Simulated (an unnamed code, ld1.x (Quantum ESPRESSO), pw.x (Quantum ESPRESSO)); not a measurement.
**From atom to crystal: TM potential for Pb**

ld1.x (Quantum ESPRESSO) 7.5 input, shortened:

```
&input
   title='Pb', zed=82., rel=1, dft='PBE', iswitch=3,
   config='[Xe] 4f14 5d10 6s2 6p2'
 /
 &inputp
   pseudotype=2, tm=.true., lloc=1,
   nlcc=.true., new_core_ps=.true.
 /
3
6S  1  0   2.00   0.00  1.60  1.60  0.0
5D  3  2  10.00   0.00  2.10  2.10  0.0
6P  2  1   2.00   0.00  2.35  2.35  0.0
 &test
   configts(1)='5d10 6s2 6p2'
 /
```

Atomic tests: cutoffs needed: 50 Ry and 100 Ry (the cutoffs (Ry, on a coarse ladder) from which the occupation-weighted sum of valence levels, in a spherical-Bessel basis at the reference potential, stays within 10 and 1 mRy of its value at 400 Ry); ghost test: no extra level below or beside the all-electron valence levels (s, d, p, f tested) (spherical-Bessel basis up to 400 Ry, 20 bohr box); largest excitation error: -47 meV (all-electron minus pseudo) for 5d10 6s1 6p0, out of 7 test configurations.

Crystal test: bcc Pb in pw.x 7.5, no spin, 12³ k-points, Fermi–Dirac smearing 0.01 Ry, cutoffs 120/480 Ry. The lattice is a test structure that the element need not adopt, and mesh and smearing are coarse.

pw.x input:

```
&control
  calculation='scf', prefix='x', pseudo_dir='./', outdir='./tmp', tstress=.true., disk_io='low'
/
&system
  ibrav=0, nat=1, ntyp=1, ecutwfc=120, ecutrho=480, nbnd=15,
  occupations='smearing', smearing='fd', degauss=0.01
/
&electrons
  conv_thr=1e-09, mixing_beta=0.4, electron_maxstep=70
/
ATOMIC_SPECIES
Pb 1.0 Pb.UPF
CELL_PARAMETERS angstrom
  -2.00077054 2.00077054 2.00077054
  2.00077054 -2.00077054 2.00077054
  2.00077054 2.00077054 -2.00077054
ATOMIC_POSITIONS crystal
Pb 0.0000 0.0000 0.0000
K_POINTS automatic
12 12 12 0 0 0
```

```bash
pw.x < Pb.scf.in > Pb.scf.out
```

Q: How does the run end?

A: It converges; the pressure is 1.14 GPa against 0.03 GPa from all-electron LAPW. This is a poor potential for the solid. The log shows:

```
     lattice parameter (alat)  =       6.5487  a.u.
     unit-cell volume          =     216.1964 (a.u.)^3
     number of electrons       =        14.00
     number of Kohn-Sham states=           15
     kinetic-energy cutoff     =     120.0000  Ry
     charge density cutoff     =     480.0000  Ry
     scf convergence threshold =      1.0E-09
     Exchange-correlation= PBE
     number of k points=    72  Fermi-Dirac smearing, width (Ry)=  0.0100
     iteration #  1     ecut=   120.00 Ry     beta= 0.40
     total energy              =    -176.74660824 Ry
     estimated scf accuracy    <       0.00219094 Ry
     iteration #  2     ecut=   120.00 Ry     beta= 0.40
     total energy              =    -176.74667733 Ry
     estimated scf accuracy    <       0.00033416 Ry
     iteration #  3     ecut=   120.00 Ry     beta= 0.40
     total energy              =    -176.74672756 Ry
     estimated scf accuracy    <       0.00002194 Ry
     iteration #  4     ecut=   120.00 Ry     beta= 0.40
     total energy              =    -176.74672888 Ry
     estimated scf accuracy    <       0.00000021 Ry
     iteration #  5     ecut=   120.00 Ry     beta= 0.40
     total energy              =    -176.74672890 Ry
     estimated scf accuracy    <       0.00000003 Ry
     iteration #  6     ecut=   120.00 Ry     beta= 0.40
     total energy              =    -176.74672891 Ry
     estimated scf accuracy    <          1.3E-09 Ry
     iteration #  7     ecut=   120.00 Ry     beta= 0.40
     the Fermi energy is    10.5706 ev
!    total energy              =    -176.74672891 Ry
     estimated scf accuracy    <          1.5E-11 Ry
     smearing contrib. (-TS)   =      -0.00280280 Ry
     The total energy is F=E-TS. E is the sum of the following terms:
     one-electron contribution =     -32.51153990 Ry
     hartree contribution      =      26.58608349 Ry
     xc contribution           =     -76.49064045 Ry
     ewald contribution        =     -94.32782924 Ry
     convergence has been achieved in   7 iterations
          total   stress  (Ry/bohr**3)                   (kbar)     P=       11.44
```

Cost: one of the runs behind this took 1.8 s of wall time on one thread of Arm Neoverse V1. The machine was shared with other jobs.
